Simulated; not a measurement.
Computed with DFT PBE, scalar-relativistic, plane waves, PAW. Cutoff 420 eV, Γ-centred meshes of about 0.25 Å⁻¹ or finer for metals and 0.3 Å⁻¹ for insulators (2π included), Gaussian smearing. No spin polarisation.

These are static total energies at zero pressure.

Compare these two cells of SnBi2O4, each relaxed at this level.

A.

```xyz
14
Lattice="0.0000 5.0555 5.0555 5.0555 0.0000 5.0555 5.0555 5.0555 0.0000" Properties=species:S:1:pos:R:3 pbc="T T T"
Sn    5.0555    5.0555    5.0555
Sn    7.5832    7.5832    7.5832
Bi    1.2639    1.2639    1.2639
Bi    1.2639    3.7916    3.7916
Bi    3.7916    1.2639    3.7916
Bi    3.7916    3.7916    1.2639
O     3.7006    6.4104    6.4104
O     3.7006    3.7006    3.7006
O     6.4104    6.4104    3.7006
O     6.4104    3.7006    6.4104
O     6.2283    8.9381    6.2283
O     8.9381    8.9381    8.9381
O     6.2283    6.2283    8.9381
O     8.9381    6.2283    6.2283
```

B.

```xyz
7
Lattice="1.8256 1.0540 11.4844 -1.8256 1.0540 11.4844 0.0000 -2.1080 11.4844" Properties=species:S:1:pos:R:3 pbc="T T T"
Sn    0.0000    0.0000    0.0000
Bi    0.0000    0.0000   19.8864
Bi    0.0000    0.0000   14.5669
O     0.0000    0.0000   30.4852
O     0.0000    0.0000    3.9681
O     0.0000    0.0000   24.4084
O     0.0000    0.0000   10.0450
```

Problem. Which would you expect to be lower, and how large is the difference?

Solution. A is lower, by 114 meV/atom. A has the spinel type, space group Fd-3m (No. 227), 18.5 Å³/atom and a gap of 0.46 eV on its mesh; B has space group R-3m (No. 166), 18.9 Å³/atom and no gap. Counting O atoms around Bi and Sn (those within 1.25 times the shortest such distance or 1.15 times the sum of covalent radii; a plus sign parts nearer from farther groups; the shortest distance is added where it is long for a bond), A has Sn 4, Bi 6 and B has Sn 6 from 2.6 Å, Bi 3+3. In A, Sn is surrounded by 4 O at 2.35 Å; Bi is surrounded by 6 O at 2.44 Å; O is surrounded by 1 Sn at 2.35 Å and 3 Bi at 2.44 Å. In B, Sn is surrounded by 6 O at 2.55 Å; Bi is surrounded by 3 O at 2.29 Å and 3 O at 2.67 Å; O on its first site has 3 Bi at 2.29 Å; 1 more site not described. Both come from trial cells of a structure search, whose lowest cell (Pbam, 15.5 Å³/atom) lies 11 meV/atom below the lower of the two.

Weakly bound directions are ill-defined at this level, which has no dispersion term (R-3m), and this can change margins and order among such cells. Spin–orbit coupling, which can matter for Bi, is left out. Kohn–Sham gaps at this level usually fall short of measured ones. The missing spin–orbit coupling can work the other way here. The zero gap of R-3m may come from the functional, which often closes small gaps. Cells relaxed within their symmetry can be saddle points. Some types were kept out of the candidates beforehand, so the set may lack a known form.

Time and hardware: 3 of the runs behind this (PBE cell relaxation; inputs of 7 to 14 atoms) took 3.6 to 34 min of wall time each, on one thread of Intel Xeon at 2.5 GHz (Skylake/Cascade Lake). Launch command: `dft run input.yaml --threads 1 --pin off --max-ram 2560MiB --backend cpu --events-out ev --progress --plain --runs-dir out`. The hosts were shared with other jobs. The program was a development build.
